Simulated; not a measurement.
# Does a hole trap itself on O in LaNbO4?

All numbers are calculated (PBE+U (O 5.5 eV), collinear spin, no spin-orbit coupling; PAW set soft_2, 420 eV, k-mesh 2×2×2), not measured.

The relaxed host crystal (Kohn–Sham gap 4.84 eV):

```
CELL_PARAMETERS angstrom
-2.73425 2.73425 5.87673
2.73425 -2.73425 5.87673
2.73425 2.73425 -5.87673
ATOMIC_POSITIONS crystal
Nb 0.25000 0.75000 0.50000
Nb 0.50000 0.50000 0.00000
La 0.75000 0.25000 0.50000
La 0.00000 0.00000 0.00000
O 0.09140 0.99220 0.41444
O 0.57776 0.67695 0.58556
O 0.74220 0.82776 0.40081
O 0.42695 0.34140 0.59919
O 0.65860 0.25780 0.08556
O 0.17224 0.57305 0.91444
O 0.00780 0.42224 0.09919
O 0.32305 0.90860 0.90081
```

One electron is taken from a supercell of 24 atoms over a uniform background. One run starts the hole on one O atom with its shell distorted, the others start it spread over all O atoms.

Does it trap?



| start | energy over the spread, relaxed state (eV) | moment on the O atom (μB) | largest moment elsewhere (μB) | mean distance to its nearest Nb (Å; 1.871 in the host) |
| --- | --- | --- | --- | --- |
| on one atom, shell distorted | -0.93 | 0.82 | 0.04 | 2.112 |
| spread, atoms relaxed | 0.00 | 0.13 | 0.13 | 1.880 |
| spread, atoms held | 0.06 | 0.10 | 0.10 | 1.871 |

The hole stays on the atom (moment 0.82 μB), and this state lies 0.93 eV below the spread one. The mesh misses the band edge by 0.02 eV, which raises the spread state by as much. So it traps itself at this level of theory. The shell widens by 0.24 Å, as it does where an atom and its neighbours attract each other less.

Relaxed cell with the trapped carrier:

```
trapped
1.0
     2.7343   -2.7343   -5.8767
     2.7343   -2.7343    5.8767
    -5.4685   -5.4685    0.0000
Nb La O
4 4 16
Direct
  0.4787 0.9300 0.2381
  0.0029 0.5013 0.7492
  0.9982 0.9985 0.5002
  0.4935 0.5125 0.9976
  0.9931 0.4917 0.2509
  0.5018 0.0083 0.7457
  0.4973 0.5016 0.5106
  0.0023 0.0026 0.9951
  0.6007 0.2499 0.2945
  0.1135 0.7849 0.7945
  0.2033 0.8681 0.2037
  0.7167 0.3849 0.7061
  0.9642 0.1280 0.2970
  0.4620 0.6323 0.7918
  0.3910 0.5972 0.2057
  0.8755 0.0505 0.6995
  0.8797 0.7123 0.4564
  0.3877 0.2278 0.9737
  0.7717 0.6043 0.0499
  0.2821 0.1191 0.5484
  0.5488 0.8754 0.4580
  0.0602 0.3839 0.9522
  0.6296 0.9508 0.0368
  0.1307 0.4668 0.5466
```

Caveats: the spread carrier fills a band of a small cell, which overstates trapping; the result hangs on the U chosen (O p shell); only this site and start were tried.

Cost: 8 of the runs behind this took 4.6 s to 5.2 min of wall time each (median 20 s), on 8 threads of Arm Neoverse V2. For example: PBE+U single point (2 runs, 24 atoms), 4.6 to 13 s each; PBE+U cell relaxation (2 runs, 12 atoms), 16 to 23 s each; PBE+U relaxation (2 runs, 24 atoms), 35 s to 2 min each; PBE phonon run, 5.2 min. Launch command: `dft run input.yaml --threads 8 --pin off --max-ram 14336MiB --backend cpu --events-out ev --progress --plain --runs-dir out`. The times give a sense of scale, and aren't a controlled comparison. The machines were shared with other jobs. The program was a development build.
